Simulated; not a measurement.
Computed with DFT PBE, scalar-relativistic, plane waves, PAW. All cells share a 420 eV cutoff and Γ-centred k meshes spaced about 0.3 Å⁻¹ or finer (0.25 for metals, 2π included). No spin polarisation.

All energies are static (0 K, no zero-point motion).

Compare these two cells of BiMo₃, each relaxed at this level.

A. Space group P6_3/mmc (No. 194), hexagonal, a = 6.254 Å, c = 4.535 Å. Bi is surrounded by 12 Mo at 3.09–3.14 Å; Mo has 6 Mo at 2.63–2.73 Å and 4 Bi at 3.09–3.14 Å.

B. Space group Pm-3n (No. 223), cubic, a = 5.198 Å. Bi is surrounded by 12 Mo at 2.91 Å; Mo is surrounded by 2 Mo at 2.60 Å, 4 Bi at 2.91 Å and 8 Mo at 3.18 Å.

Question: Which is lower in energy, and by how much?

Answer: B is lower, by 38 meV/atom. A has the Ni3Sn (D0_19) type, space group P6_3/mmc (No. 194), 19.2 Å³/atom and no gap on its mesh; B has the A15 type, space group Pm-3n (No. 223), 17.6 Å³/atom and no gap. Counting all near atoms (those within 1.25 times the shortest distance at each site; a plus sign parts nearer from farther groups), A has Bi 12, Mo 6+4 and B has Bi 12, Mo 2+12. The denser one is the lower, and pressure would at first widen the difference. Even the lower one lies +0.51 eV/atom against the reference forms of the elements (uncorrected), so neither is stable at this level. Both come from trial cells of a structure search.

Spin–orbit coupling, which can matter for Bi, is left out. Trial moments fell under 0.15 μB along the way in P6_3/mmc and Pm-3n; another start might hold them. With atoms moved at random, B came back. A had no clear such test and can be a saddle point.

Wall times, where recorded: PBE single point (2 runs, 8 atoms), 22 to 33 s each on one thread; PBE phonon run, 1.9 min on 3 threads; PBE cell relaxation (2 runs, 8 atoms), 86 s to 2.8 min each on one thread. They ran on Intel Xeon at 2.7 GHz. The times give a sense of scale, and aren't a controlled comparison. The hosts were shared with other jobs. The program was a development build.
